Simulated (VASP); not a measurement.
# MoS₂: transport in the constant relaxation-time approximation

MoS₂, R3m (no. 160), 3 atoms in the cell. PBE, Boltzmann transport, constant relaxation time; PAW potentials Mo_sv, S (PBE set).

Dense mesh (KPOINTS_ELPH): 31 × 31 × 31.

## Input

INCAR:
```
PREC = Accurate
ENCUT = 420
EDIFF = 1E-8
LREAL = F
LASPH = T
LWAVE = F
LCHARG = F
ALGO = Normal
NELM = 100
ISMEAR = 0
SIGMA = 0.01
EFERMI = MIDGAP
GGA = PE
ELPH_MODE = TRANSPORT
ELPH_SCATTERING_APPROX = CRTA
TRANSPORT_RELAXATION_TIME = 1E-14
ELPH_ISMEAR = -24
ELPH_SELFEN_TEMPS = 150 300 450 600
ELPH_SELFEN_CARRIER_DEN = -1e21 -1e20 -1e19 1e19 1e20 1e21
TRANSPORT_NEDOS = 101
ELPH_FERMI_NEDOS = 101
KPAR = 4
ELPH_NBANDS = 21
```

KPOINTS:
```
Automatic mesh
0
Gamma
  7 7 7
  0 0 0
```

KPOINTS_ELPH:
```
Automatic mesh
0
Gamma
  31 31 31
  0 0 0
```

POSCAR:
```
MoS2
1.0
    1.5800000000      0.9122134253      6.1500000000
   -1.5800000000      0.9122134253      6.1500000000
    0.0000000000     -1.8244268506      6.1500000000
Mo S
1 2
Direct
    0.0000000000      0.0000000000      0.0000000000
    0.4170000000      0.4170000000      0.4170000000
    0.2500000000      0.2500000000      0.2500000000
```

Commands:
```
cat potpaw_PBE.64/Mo_sv/POTCAR potpaw_PBE.64/S/POTCAR > POTCAR
mpirun -np 4 vasp_std > vasp.out
```

## Result

- Electron mobility at 300 K (cm^2/(V s)): 40
- Hole mobility at 300 K (cm^2/(V s)): 31
- Electrons less holes for that mobility (10^18 cm^-3): 10.00
- Holes less electrons for that mobility (10^18 cm^-3): 10.00
- Seebeck coefficient under electron doping at 300 K (uV/K): -438
- Seebeck coefficient under hole doping at 300 K (uV/K): 248

Transport by carrier density, chemical potential or approximation:

| approximation | T (K) | electrons less holes (cm^-3) | conductivity (S/m) | mobility (cm^2/(V s)) | Seebeck (uV/K) |
|---|---|---|---|---|---|
| CRTA | 300 | -1.00e+21 | 3.54e+05 | 22.1 | 23.6 |
| CRTA | 300 | -1.00e+20 | 4.34e+04 | 27.1 | 93.4 |
| CRTA | 300 | -1.00e+19 | 4.97e+03 | 31 | 247.6 |
| CRTA | 300 | 1.00e+19 | 6.41e+03 | 40 | -438.3 |
| CRTA | 300 | 1.00e+20 | 6.12e+04 | 38.2 | -245.4 |
| CRTA | 300 | 1.00e+21 | 4.69e+05 | 29.3 | -82.5 |

Limits: Conductivity, mobility and heat conductivity scale with the typed relaxation time, here the same at all temperatures, so the change of scattering with temperature is missing; mobilities and Seebeck coefficients hold at a net 1e+19 electrons or 1e+19 holes per cm3, the lowest densities typed.

VASP 6.6.1 took 1290 s on 4 cores (Intel Xeon Platinum 8259CL @ 2.50GHz (Skylake/Cascade Lake)), a shared host.
